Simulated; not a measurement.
# Computed properties of BaFBr (Janus 1T monolayer)

All numbers come from an electronic-structure code. Values at 0 K without nuclear motion; no magnetic order is allowed, and the phase may be a hypothetical one.

The cell is a free-standing Janus 1T monolayer of BaFBr; cell and atoms were relaxed with r2SCAN. In-plane lattice: a = 4.418 Å, b = 4.418 Å, γ = 120.0°; thickness between the outer nuclei 2.68 Å. Around Ba lie 3 F at 2.68 Å and 3 Br at 3.16 Å; around F lie 3 Ba at 2.68 Å; around Br lie 3 Ba at 3.16 Å.

```cif
data_structure
_symmetry_space_group_name_H-M 'P 1'
_symmetry_Int_Tables_number 1
_cell_length_a 4.4184
_cell_length_b 4.4184
_cell_length_c 30.7217
_cell_angle_alpha 90.000
_cell_angle_beta 90.000
_cell_angle_gamma 120.000
_cell_volume 519.42
loop_
_atom_site_label
_atom_site_type_symbol
_atom_site_fract_x
_atom_site_fract_y
_atom_site_fract_z
_atom_site_occupancy
Ba1 Ba 0.00000 0.00000 0.30422 1
F1 F 0.33333 0.66667 0.33095 1
Br1 Br 0.66667 0.33333 0.24368 1
```
Periodic in the plane only; c spans the vacuum.

Relaxed lattice by functional, symmetry kept:
```
functional  k mesh  a (Å)  thickness (Å)
       PBE   6×6×1  4.431           2.71
    r2SCAN   6×6×1  4.418           2.68
    PBEsol   6×6×1  4.356           2.67
       LDA   6×6×1  4.288           2.64
```

Band edges at fixed r2SCAN geometry:
```tsv
level	k mesh	gap (eV)	kind	edges	least direct gap (eV)	rough cost
LDA	6×6×1	4.11	direct	Γ	4.11	4 core-seconds
PBE	6×6×1	4.04	direct	Γ	4.04	7 core-seconds
PBE+SOC	6×6×1	3.88	direct	Γ	3.88	21 core-seconds
r2SCAN	6×6×1	4.67	direct	Γ	4.67	12 core-seconds
HSE06	6×6×1	5.00	direct	Γ	5.00	4 core-minutes
HSE06+SOC	6×6×1	4.83	direct	Γ	4.83	15 core-minutes
PBE0	6×6×1	5.65	direct	Γ	5.65	4 core-minutes
r2SCAN0	6×6×1	6.02	direct	Γ	6.02	5 core-minutes
LC-ωPBE	6×6×1 alone	8.78	direct	Γ	8.78	7 core-minutes
```
PBE: smearing of 0.02 eV; the others have fixed occupations.
Wave cutoffs: 420 eV, 500 eV (r2SCAN, r2SCAN0).
A mesh marked alone had no extra points solved.
Costs come from shared machines and give only the order; PBE's includes the band path. The runs had 4 threads of AMD EPYC 9R45 96-Core Processor (Zen 5) (shared host).

The HSE06 gap is direct at Γ: 5.00 eV. Spin-orbit coupling changes the PBE gap by -0.16 eV, to 3.88 eV. Spin-orbit coupling changes the HSE06 gap by -0.17 eV, to 4.83 eV.

r2SCAN covers 66 % of the step from PBE to HSE06. For gaps to 0.1 eV, spin-orbit coupling (up to 0.17 eV here) has to be included. Among these functionals the gap stays direct.

Only the levels marked +SOC include spin-orbit coupling.

The meshes of the hybrids are coarse, so their gaps aren't converged to the digits shown.
